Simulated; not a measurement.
Two free-standing sheets computed with an electronic-structure code: GaSe (GaSe-type monolayer, relaxed with r2SCAN, a = 3.769 Å); ZrS2 (1T monolayer, relaxed with r2SCAN, a = 3.693 Å). These are one-electron levels of isolated sheets against the vacuum level; interface dipoles and quasiparticle corrections are left out. All cells are non-magnetic, without nuclear motion, and some may be hypothetical.

```csv
level,GaSe valence top (eV),GaSe conduction bottom (eV),ZrS2 valence top (eV),ZrS2 conduction bottom (eV)
PBE,-5.76,-3.79,-6.49,-5.23
r2SCAN,-6.04,-3.57,-6.82,-5.23
HSE06,-6.31,-3.43,-7.13,-5.06
HSE06+SOC,-6.29,-3.42,-7.08,-5.06
PBE0,-6.67,-3.12,-7.48,-4.72
```

Problem. Work out the band offsets of the pair with HSE06+SOC.

Solution. Valence offset: -6.29 − (-7.08) = 0.79 eV, with GaSe on top. Conduction offset: |-3.42 − (-5.06)| = 1.64 eV, with ZrS2 lower.

Problem. Which type of alignment is that, and where do carriers collect?

Solution. Type II: holes collect in GaSe and electrons in ZrS2, across an interlayer gap of -5.06 − (-6.29) = 1.23 eV. All levels in the table give this type.

Problem. What is the lattice mismatch?

Solution. (3.693 − 3.769)/3.769 = -2.0 %, so a stack forms a moiré pattern or strains both layers.

Problem. Do the edges of GaSe straddle the water redox levels at pH 0, −4.44 and −5.67 eV?

Solution. The conduction bottom, -3.42 eV, lies 1.02 eV above H⁺/H₂, and the valence top, -6.29 eV, 0.62 eV below O₂/H₂O: yes, before overpotentials and solvation.

Only the levels marked +SOC include spin-orbit coupling.

Where an edge lies off the special points, it is a point of the mesh or the k point where a search put PBE's edge or least direct gap, reused for the other functionals, whose own edges may lie a little apart; PBE's own value is read along its path and can be a few hundredths of an eV high.

The meshes of the hybrids are coarse, so their gaps aren't converged to the digits shown.

Time and hardware: 7 of the runs behind this (inputs of 3 atoms) took 4.4 to 34 s of wall time each (median 8.4 s), on 2 threads of AMD EPYC 7R13 (Zen 3), plus one NVIDIA H100 GPU for 5 of the runs. Of these: PBE band structure, 4.4 s on 2 threads; r2SCAN relaxation, 8 s on one NVIDIA H100 GPU, with 2 threads; r2SCAN single point, 8.4 s on 2 threads; HSE06 single point, 27 s on one NVIDIA H100 GPU, with 2 threads. Each time covers all that its run computed. The hosts were shared, so the times are rough. The program was a development build.
